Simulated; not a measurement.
Theory: DFT PBE, scalar-relativistic, plane waves, PAW. Settings: cutoff 420 eV, Γ-centred meshes spaced at most about 0.3 Å⁻¹, and about 0.25 Å⁻¹ or finer for metals (2π included), Gaussian smearing. No spin polarisation.

Temperature and zero-point effects are left out.

Two forms of Nb2SiO3 were relaxed alike.

A. Space group I4/mmm (No. 139), tetragonal, a = 2.789 Å, c = 16.765 Å. Nb is surrounded by 4 O at 2.40 Å, 4 Nb at 2.79 Å, 4 Nb at 3.01 Å and 1 O at 3.06 Å; around Si lie 2 O at 1.69 Å and 4 O at 1.97 Å; O on a site of symmetry 4mm has 1 Si at 1.69 Å and 4 Nb at 2.40 Å; around O on a site of symmetry 4/mmm lie 4 Si at 1.97 Å, 8 O at 2.60 Å, 4 O at 2.79 Å and 2 Nb at 3.06 Å.

B. Space group Amm2 (No. 38), orthorhombic, a = 3.000 Å, b = 6.790 Å, c = 8.338 Å. Nb on its first site has 4 O at 2.10–2.13 Å, 2 Si at 2.56 Å and 2 Nb at 3.00 Å; Nb on its second site is surrounded by 5 O at 2.03–2.08 Å, 1 Si at 2.67 Å and 2 Nb at 3.00 Å; Si has 3 Nb at 2.56–2.67 Å; O on a site of symmetry mm2 has 3 Nb at 2.08–2.13 Å; around O on a site of symmetry m lie 3 Nb at 2.03–2.10 Å.

Task: Which would you expect to be lower, and how large is the difference?

Result: B is lower, by 72 meV/atom. A has space group I4/mmm (No. 139), 10.9 Å³/atom and no gap on its mesh; B has space group Amm2 (No. 38), 14.2 Å³/atom and no gap. The shortest distance is 1.69 Å (Si–O) in A and 2.03 Å (Nb–O) in B. The lower one is the more open, so pressure narrows the difference. Both come from invented guesses. The lowest form computed isn't among them: it has space group Pc (No. 7), 12.6 Å³/atom and lies 103 meV/atom below the best shown.

A magnetic state wasn't ruled out in cells without spin, among them I4/mmm, Amm2. Cells relaxed within their symmetry can be saddle points. Some types were kept out of the candidates beforehand, so the set may lack a known form.
